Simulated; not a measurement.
HfSi₂ in the ZrSi2-type structure

Method: r²SCAN, scalar-relativistic; no spin polarisation; PAW, 500 eV, 8×8×8 k-mesh, Gaussian smearing of 0.05 eV; PAW files: the program's generated set soft_2.

```xyz
6
Lattice="1.8227 -7.3114 0.0000 1.8227 7.3114 0.0000 0.0000 0.0000 3.6470" Properties=species:S:1:pos:R:3 pbc="T T T"
Hf    1.8227   -1.5483    0.9117
Hf    1.8227    1.5483    2.7352
Si    1.8227   -6.5392    0.9117
Si    1.8227    6.5392    2.7352
Si    1.8227    3.6568    0.9117
Si    1.8227   -3.6568    2.7352
```

The start was a prototype's sites filled with these elements; the Crystallography Open Database holds the compound in this structure.

Cell and atoms are those of this level's equilibrium.

The cell has space group Cmcm (read at 0.01 Å). In it the stress is 0.01, -0.04, 0.07, 0.00, 0.00, 0.00 GPa, so the shape isn't fully relaxed, and the largest force component 0.001 eV/Å. Each change below starts from this cell, without further relaxation. Stress is in GPa, positive in compression, in the order xx, yy, zz, yz, xz, xy; energies are counted from the cell above and are free energies with the smearing's entropy, which match forces and stress in a metal.

**Question.** One atom was moved along a Cartesian axis, and these forces appeared. Which atom, and about how far?
```
atom  Fx (eV/Å)      Fy     Fz
 Hf1      0.153   0.027  0.000
 Hf2      0.093   0.010  0.000
 Si3     -0.006  -0.002  0.000
 Si4      0.023  -0.002  0.000
 Si5     -0.476  -0.028  0.000
 Si6      0.212  -0.005  0.000
```

**Answer.** Atom 5 (Si) is moved by 0.08 Å along x; the energy changes by 19.0 meV per cell.

**Question.** What stress follows from an engineering strain of 3 % in yy, atoms carried along?

**Answer.** -1.66, -6.55, -2.13, 0.00, 0.00, 0.00 GPa; the energy changes by 62.0 meV per cell.
| atom | Fx (eV/Å) | Fy | Fz |
| --- | --- | --- | --- |
| Hf1 | 0.000 | -0.272 | 0.000 |
| Hf2 | 0.000 | 0.272 | 0.000 |
| Si3 | 0.000 | -0.207 | 0.000 |
| Si4 | 0.000 | 0.207 | 0.000 |
| Si5 | 0.000 | 0.019 | 0.000 |
| Si6 | 0.000 | -0.019 | 0.000 |
The change of the stress over the strain gives a clamped-atom stiffness of about 217 GPa for this component, a secant value that lies under the elastic constant in tension and over it in compression, by several per cent for each per cent of strain.
In a harmonic crystal the energy would rise by V(½Cε² − σ₀ε), with σ₀ the stress of the unstrained cell, = 60.0 meV, close to the run's value; the rest has the sign of the anharmonic part, which a secant stiffness overstates.

**Question.** All atoms and the cell are disturbed at random:
```xyz
6
Lattice="1.8478 -7.2011 -0.0083 1.7827 7.1849 0.0063 -0.0019 0.0036 3.6885" Properties=species:S:1:pos:R:3 pbc="T T T"
Hf    1.8610   -1.5943    0.7892
Hf    1.7644    1.4634    2.6542
Si    1.8046   -6.3244    0.8864
Si    1.8722    6.4358    2.9302
Si    1.8294    3.4689    1.0343
Si    1.7541   -3.4871    2.7652
```
Give the energy change, the stress and the forces.

**Answer.** 920.6 meV per cell; stress 5.11, 4.69, 3.35, 0.31, 1.25, 1.04 GPa.
```tsv
atom	Fx (eV/Å)	Fy	Fz
Hf1	0.206	0.973	3.060
Hf2	0.474	0.036	1.731
Si3	-0.002	-0.595	-0.047
Si4	-0.723	0.174	-3.072
Si5	-0.352	1.077	-1.247
Si6	0.397	-1.664	-0.426
```

Spin–orbit coupling, which matters for such heavy elements, is left out.

Run times: 4 timed runs behind this (r2SCAN single point; inputs of 6 atoms) took 14 to 66 s of wall time each, on 4 threads of Arm Neoverse V2. Launch command: `dft run input.yaml --threads 4 --pin off --max-ram 7168MiB --backend cpu --events-out ev --progress --plain --runs-dir out`. The hosts were shared, so the times are rough. The program was a development build.
